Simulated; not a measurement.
The cell below belongs to a search over invented structures; it isn't taken from experiment.

Input and command of a plane-wave DFT calculation:

```yaml
crystal:
  lattice:
    - [0.0, 4.1587359259, 4.1587359259]
    - [4.1587359259, 0.0, 4.1587359259]
    - [4.1587359259, 4.1587359259, 0.0]
  atoms:
    - { symbol: Ni, position: [0.625, 0.625, 0.125], spin: 2.0 }
    - { symbol: Ni, position: [0.625, 0.625, 0.625], spin: 2.0 }
    - { symbol: Ni, position: [0.125, 0.625, 0.625], spin: 2.0 }
    - { symbol: Ni, position: [0.625, 0.125, 0.625], spin: -2.0 }
    - { symbol: Ge, position: [0.25, 0.25, 0.25] }
    - { symbol: Ge, position: [0.0, 0.0, 0.0] }
    - { symbol: O, position: [0.3758550055, 0.3758550055, 0.8724349834] }
    - { symbol: O, position: [0.3758550055, 0.8724349834, 0.3758550055] }
    - { symbol: O, position: [0.8724349834, 0.3758550055, 0.3758550055] }
    - { symbol: O, position: [0.3758550055, 0.3758550055, 0.3758550055] }
    - { symbol: O, position: [0.8741449945, 0.8741449945, 0.3775650166] }
    - { symbol: O, position: [0.8741449945, 0.3775650166, 0.8741449945] }
    - { symbol: O, position: [0.3775650166, 0.8741449945, 0.8741449945] }
    - { symbol: O, position: [0.8741449945, 0.8741449945, 0.8741449945] }
basis:
  ecutwfc: 420
kpoints:
  mp_grid: { grid: [6, 6, 6] }
hamiltonian:
  xc: pbe
scf:
  occupations: { method: gaussian, width: 0.02 }
output:
  forces: true
  stress: true
  eigenvalues: true
  populations: true
magnetization:
  spin_polarized: true
relax:
  adjacent_minimum: "off"
  f_tol: 0.01
  max_steps: 40
  cell: { stress_tol: 0.05 }
```

```bash
dft run input.yaml --threads 1 --pin off --max-ram 2560MiB --backend cpu --events-out ev --progress --plain --runs-dir out
```

Processor: Intel(R) Xeon(R) Platinum 8259CL CPU @ 2.50GHz (Skylake/Cascade Lake), 1 thread, on a host shared with other jobs.

Question: Estimate time, memory and problem size.

Answer: About 6.9 min, peak memory 0.99 GiB. It solves 94 bands at 32 k points (after reduction by symmetry) with about 2741 plane waves (on the last cell), in 36 SCF iterations over 4 ionic steps.
